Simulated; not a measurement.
Theory: DFT PBE, scalar-relativistic, plane waves, PAW. All cells share a 420 eV cutoff and Γ-centred k meshes spaced at most about 0.3 Å⁻¹ (about 0.25 or finer for metals, 2π included). No spin polarisation in the final relaxations.

All energies are static (0 K, no zero-point motion).

Two relaxed structures of LiHg:

A.

```
CELL_PARAMETERS angstrom
3.29525 0.00000 0.00000
-1.64762 2.85377 0.00000
0.00000 0.00000 9.37937
ATOMIC_POSITIONS crystal
Li 0.66667 0.33333 0.63313
Li 0.33333 0.66667 0.36687
Hg 0.33333 0.66667 0.85510
Hg 0.66667 0.33333 0.14490
```

B.

```
CELL_PARAMETERS angstrom
3.33160 0.00000 0.00000
-1.66580 2.88525 0.00000
0.00000 0.00000 4.28866
ATOMIC_POSITIONS crystal
Li 0.00000 0.00000 0.50000
Hg 0.66667 0.33333 0.00000
```

Question: Which form is favoured at zero pressure, and by what margin per atom?

Answer: B is lower, by 99 meV/atom. A has space group P-3m1 (No. 164), 22.1 Å³/atom and no gap on its mesh; B has space group P-6m2 (No. 187), 20.6 Å³/atom and no gap. Counting all near atoms (those within 1.25 times the shortest distance at each site; a plus sign parts nearer from farther groups), A has Li 3+9, Hg 3+9 and B has Li 6+6, Hg 6+6. The denser one is the lower, and pressure would at first widen the difference. In A, Li has 3 Hg at 2.82 Å and 9 Li at 3.14–3.30 Å; Hg is surrounded by 3 Li at 2.82 Å and 9 Hg at 3.30–3.32 Å. In B, around Li lie 6 Hg at 2.88 Å and 6 Li at 3.33 Å; Hg is surrounded by 6 Li at 2.88 Å and 6 Hg at 3.33 Å. Both come from invented guesses. The part of the Crystallography Open Database at hand lists LiHg in space group No. 221, which no cell shown has.

These runs have no spin–orbit coupling, which can matter for Hg. Cells relaxed within their symmetry can be saddle points.

Run times: of two of the runs behind this (PBE cell relaxation; inputs of 2 to 4 atoms), the shorter took 1.8 min of wall time and the longer 2.6 min, on one thread of Arm Neoverse V1. Launch command: `dft run input.yaml --threads 1 --pin off --max-ram 2048MiB --backend cpu --events-out ev --progress --plain --runs-dir out`. The hosts were shared, and the program was a development build.
